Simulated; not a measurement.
All numbers below come from DFT PBE, scalar-relativistic, plane waves, PAW. All cells share a 420 eV cutoff and Γ-centred k meshes spaced at most about 0.3 Å⁻¹ (about 0.25 or finer for metals, 2π included). No spin polarisation in the final relaxations.

All energies are static (0 K, no zero-point motion). All come from trial cells, and lower structures may exist.

Problem. Order these relaxed structures of Sc3TiSe by energy, lowest first, with the energy over the lowest of them.
A.

```xyz
5
Lattice="5.0159 0.0000 0.0000 0.0000 5.0159 0.0000 0.0000 0.0000 5.0159" Properties=species:S:1:pos:R:3 pbc="T T T"
Sc    2.5080    2.5080    0.0000
Sc    0.0000    2.5080    2.5080
Sc    2.5080    0.0000    2.5080
Ti    2.5080    2.5080    2.5080
Se    0.0000    0.0000    0.0000
```

B.

```xyz
5
Lattice="4.9865 0.0000 0.0000 0.0000 4.9865 0.0000 0.0000 0.0000 4.9865" Properties=species:S:1:pos:R:3 pbc="T T T"
Sc    0.0000    2.4933    2.4933
Sc    2.4933    0.0000    2.4933
Sc    2.4933    2.4933    0.0000
Ti    0.0000    0.0000    0.0000
Se    2.4933    2.4933    2.4933
```

C.

```xyz
5
Lattice="6.0545 0.0000 0.0000 -3.0272 5.2433 0.0000 0.0000 0.0000 4.7253" Properties=species:S:1:pos:R:3 pbc="T T T"
Sc    3.0272    0.0000    0.0000
Sc   -1.5136    2.6217    0.0000
Sc    1.5136    2.6217    0.0000
Ti    0.0000    0.0000    0.0000
Se    0.0000    0.0000    2.3627
```

Solution. B (0 meV/atom), C (559 meV/atom), A (570 meV/atom). Forms: B antiperovskite type, Pm-3m; C P6/mmm; A antiperovskite type, Pm-3m. Counting Sc or Ti atoms around Se (for each partner element, those within 1.25 times its shortest distance or 1.15 times the sum of covalent radii, where it is the nearest in units of that sum or under 1.3; the shortest distance is added where it is long for a bond): B has Se 6; C has Se 2; A has Se 12 from 3.5 Å.

For metals, differences of a few meV/atom aren't resolved. Cells relaxed within their symmetry can be saddle points. Some candidate types were left out of the draw beforehand, so a known form may be missing.

Time and hardware: 3 of the runs behind this (PBE cell relaxation; inputs of 5 atoms) needed 20 to 31 s of wall time each, on one thread of Intel Xeon Platinum 8488C (Sapphire Rapids). Launch command: `dft run input.yaml --threads 1 --pin off --max-ram 2560MiB --backend cpu --events-out ev --progress --plain --runs-dir out`. The hosts were shared, and the program was a development build.
